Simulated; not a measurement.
The calculation used DFT PBE, scalar-relativistic, plane waves, PAW. Settings: cutoff 420 eV, Γ-centred meshes spaced at most about 0.3 Å⁻¹, and about 0.25 Å⁻¹ or finer for metals (2π included), Gaussian smearing. No spin polarisation in the final relaxations.

These are static total energies at zero pressure. All come from trial cells, and lower structures may exist.

**Question.** Order these relaxed structures of GaSb5 by energy, lowest first, with the energy over the lowest of them.
A. Space group P6/mmm (No. 191), hexagonal, a = 6.177 Å, c = 5.593 Å. Ga is surrounded by 6 Sb at 3.57 Å and 12 Sb at 4.17 Å; Sb on a site of symmetry mmm has 4 Sb at 3.09 Å and 4 Sb at 3.32 Å; around Sb on a site of symmetry -6m2 lie 6 Sb at 3.32 Å, 3 Ga at 3.57 Å and 3 Sb at 3.57 Å.
B. Space group P-6m2 (No. 187), hexagonal, a = 3.375 Å, c = 15.993 Å. Around Ga lie 6 Sb at 3.13 Å and 6 Ga at 3.38 Å; Sb on a site of symmetry 3m has 3 Ga at 3.13 Å and 9 Sb at 3.38–3.42 Å; around Sb on a second site of symmetry 3m lie 12 Sb at 3.36–3.42 Å; Sb on a site of symmetry -6m2 has 12 Sb at 3.36–3.38 Å.

**Answer.** B (0 meV/atom), A (111 meV/atom). Forms: B Ga and Sb ordered on hcp sites, P-6m2; A CaCu5 type, P6/mmm. Counting Sb atoms around Ga (those within 1.25 times the shortest such distance or 1.15 times the sum of covalent radii, 1.27 where that leaves under three; a plus sign parts nearer from farther groups; the shortest distance is added where it exceeds 1.18 times the sum of covalent radii): B has Ga 6 from 3.1 Å; A has Ga 6+12 from 3.6 Å. Even the lowest lies +0.24 eV/atom against the elements.

Spin–orbit coupling, which can matter for Sb, is left out. Cells relaxed within their symmetry can be saddle points. Some types were kept out of the candidates beforehand, so the set may lack a known form.

Cost: of two of the runs behind this (PBE cell relaxation; inputs of 6 atoms), the shorter took 2.4 min of wall time and the longer 3.9 min, on one thread of Intel Xeon 6975P-C (Granite Rapids). Launch command: `dft run input.yaml --threads 1 --pin off --max-ram 2560MiB --backend cpu --events-out ev --progress --plain --runs-dir out`. The hosts were shared with other jobs. The program was a development build.
